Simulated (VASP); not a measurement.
Write the native input for VASP 6.6.1 that does the following.

- Task: relaxation of cell and atoms
- Functional: PBE
- Potentials or basis: VASP PAW PBE potentials, release 64 (Ti_sv, N)
- Cutoff: 600 eV
- k mesh: 5 × 5 × 5
- Occupations: methfessel-paxton, width 0.2 eV
- Spin: no spin polarisation
- Further INCAR settings: ALGO = Normal; EDIFF = 1e-06; IBRION = 2; EDIFFG = -0.01; NSW = 60; ISIF = 3

The structure of Ti7N8 (a cell with a defect) lies in POSCAR:

```
Ti7N8
1.0
   -4.2400000000      4.2400000000      4.2400000000
    4.2400000000     -4.2400000000      4.2400000000
    4.2400000000      4.2400000000     -4.2400000000
Ti N
14 16
Direct
    0.0000000000      0.2500000000      0.7500000000
    0.0000000000      0.5000000000      0.5000000000
    0.0000000000      0.7500000000      0.2500000000
    0.0000000000      0.0000000000      0.0000000000
    0.2500000000      0.2500000000      0.5000000000
    0.2500000000      0.5000000000      0.2500000000
    0.5000000000      0.7500000000      0.7500000000
    0.2500000000      0.7500000000      0.0000000000
    0.5000000000      0.0000000000      0.5000000000
    0.5000000000      0.2500000000      0.2500000000
    0.7500000000      0.5000000000      0.7500000000
    0.5000000000      0.5000000000      0.0000000000
    0.7500000000      0.0000000000      0.2500000000
    0.7500000000      0.2500000000      0.0000000000
    0.5000000000      0.7500000000      0.2500000000
    0.5000000000      0.0000000000      0.0000000000
    0.5000000000      0.2500000000      0.7500000000
    0.7500000000      0.5000000000      0.2500000000
    0.5000000000      0.5000000000      0.5000000000
    0.7500000000      0.7500000000      0.0000000000
    0.7500000000      0.0000000000      0.7500000000
    0.0000000000      0.2500000000      0.2500000000
    0.7500000000      0.2500000000      0.5000000000
    0.0000000000      0.5000000000      0.0000000000
    0.0000000000      0.7500000000      0.7500000000
    0.2500000000      0.0000000000      0.2500000000
    0.0000000000      0.0000000000      0.5000000000
    0.2500000000      0.2500000000      0.0000000000
    0.2500000000      0.5000000000      0.7500000000
    0.2500000000      0.7500000000      0.5000000000
```

The cell was built by a generator and needn't be a form met in nature.

One way to write it, as run:

INCAR

```
ALGO = Normal ; EDIFF = 1E-6
EDIFFG = -0.01 ; ENCUT = 600
GGA = PE ; IBRION = 2
ISIF = 3 ; ISMEAR = 1
KPAR = 8 ; LASPH = T
LCHARG = F ; LREAL = F
LWAVE = F ; NELM = 100
NSW = 60 ; PREC = Accurate
SIGMA = 0.2
```

KPOINTS

```
k-points
0
Gamma
  5 5 5
```

Potentials or basis: VASP PAW PBE potentials, release 64 (Ti_sv, N).

Launch:

```sh
$ cat potpaw_PBE.64/Ti_sv/POTCAR potpaw_PBE.64/N/POTCAR > POTCAR
$ mpirun -np 8 vasp_std > vasp.out
```

It gave:

```
Relaxed volume                         : 10.03 Å³/atom
Relaxed cell                           : a = 7.311 Å, b = 7.312 Å, c = 7.312 Å, α = 109.86°, β = 109.28°, γ = 109.28°
Space group after relaxing (to 0.05 Å) : Fmmm (No. 69)
Energy gained by relaxing              : 49.1 meV/atom
Ionic steps                            : 15
Pressure after relaxing                : 0.0 GPa
Largest force after relaxing           : 0.009 eV/Å
Band gap on the k mesh                 : none (metal or under the smearing width)
```

It took 57 min on 8 MPI ranks on Intel(R) Xeon(R) 6975P-C (Granite Rapids), with other jobs on the host, peak memory 1.3 GiB a rank.
